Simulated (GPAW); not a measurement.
## HfGe in GPAW: convergence with convergence criteria

The system is HfGe.

```xyz
2
Lattice="3.5958 0.0000 0.0000 0.0000 3.5958 0.0000 0.0000 0.0000 3.5958" Properties=species:S:1:pos:R:3 pbc="T T T"
Hf    0.0072    0.0645    0.0676
Ge    1.8484    1.7865    1.7075
```

The cell was built by a generator and needn't be a form met in nature.

The cell isn't the ideal one: atoms moved at random, drawn with an rms of 0.1 Å.

| Item | Value |
| --- | --- |
| Program | GPAW 26.7.0 |
| Task | convergence study |
| Functional | r2SCAN |
| Potentials or basis | GPAW PAW data sets (gpaw-data 1.2.1) |
| Cutoff | 600 eV |
| Basis | pw |
| k mesh | 5 × 5 × 5 |
| Occupations | fermi-dirac, width 0.05 eV |
| Spin | no spin polarisation |

These are the settings of the first run; the series varies convergence criteria, with any setting tied to it.

Hardware: 1 thread of Arm Neoverse V1 (shared host).

| convergence criteria | energy less the tightest run, at zero smearing (meV/atom) | largest force (eV/Å) | SCF cycles | CPU time (s) | peak memory (GiB) |
| --- | --- | --- | --- | --- | --- |
| density=0.001 energy=0.01 eigenstates=0.0001 | 0.01 | 0.071 | 7 | 70 | 0.32 |
| default | 0.00 | 0.068 | 9 | 95 | 0.32 |
| density=1e-05 energy=1e-05 | 0.00 | 0.068 | 10 | 100 | 0.32 |
| density=1e-05 forces=0.0001 | 0.00 | 0.068 | 11 | 100 | 0.32 |
| density=1e-06 energy=1e-06 eigenstates=1e-10 | 0.00 | 0.068 | 12 | 120 | 0.32 |

Against the tightest run, the energy stays within 1 meV/atom from density=0.001 energy=0.01 eigenstates=0.0001 on; the largest force stays within 0.005 eV/Å from density=0.001 energy=0.01 eigenstates=0.0001 on. The tightest run that finished is the yardstick and may itself not be fully converged.

Caveat, for the tightest run too: the k mesh is coarse; the PAW data sets were made with another functional, which shifts forces and pressure a little. Spin-orbit coupling is left out, which matters for the levels of Hf.
